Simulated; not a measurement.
The elements of this relaxed trial crystal are hidden behind letters.

```
lattice vectors (Å)
   3.4548    0.0000    0.0000
  -1.7274    2.9919    0.0000
   0.0000    0.0000   14.0725
fractional positions
X 0.6667 0.3333 0.6439
X 0.3333 0.6667 0.3561
X 0.3333 0.6667 0.1439
X 0.6667 0.3333 0.8561
Z 0.0000 0.0000 0.5000
Z 0.0000 0.0000 0.0000
Q 0.0000 0.0000 0.7500
Q 0.0000 0.0000 0.2500
```

Computed with an electronic-structure code, DFT PBE, scalar-relativistic, plane waves, PAW. The final run on the 8-atom cell used 420 eV, a Γ-centred 12×12×4 mesh, 0.10 eV smearing and no spin polarisation.

```
Space group                                : P6_3/mmc (No. 194)
Conventional cell                          : a = 3.455 Å, c = 14.073 Å
Volume per atom                            : 18.18 Å³
Density                                    : 5.83 g/cm³
Energy over the elements                   : −0.91 eV/atom
Gap on the 12×12×4 mesh of the 8-atom cell : 0 eV (a metal)
```

Energies are uncorrected and count from the elements' standard states at the same level.

Question: X is a d-block element of period 4, Z is a p-block element of period 5 and Q is a p-block element of period 3. Which elements are they?

Answer: X = Ti, Z = Te, Q = S, so the formula is Ti2TeS. Density times volume gives a mean mass of 5.83 × 18.18/1.6605 = 63.8 u per atom, and this set has 63.8 u. Ti has 3 S at 2.49 Å, 3 Te at 2.84 Å and 1 Ti at 2.99 Å; around Te lie 6 Ti at 2.84 Å, 6 Te at 3.45 Å and 2 S at 3.52 Å; around S lie 6 Ti at 2.49 Å, 6 S at 3.45 Å and 2 Te at 3.52 Å. Other sets within the hints have nearly the same mass, so mass alone doesn't settle it; this one was computed.

Spin–orbit coupling, which can matter for Te, is left out. A structure relaxed within its symmetry needn't be a true minimum. Another cell of the same search, in Pnma, lies 96 meV/atom lower, so this cell isn't the stable form at this level.

Cost: 3 of the runs behind this (PBE cell relaxation; inputs of 8 to 16 atoms) needed 20 to 84 s of wall time each, on 1 to 4 threads of Intel Xeon 6975P-C (Granite Rapids). Launch command of the longest: `dft run input.yaml --threads 4 --pin off --max-ram 10240MiB --backend cpu --events-out ev --progress --plain --runs-dir out`. The hosts were shared with other jobs. The program was a development build.
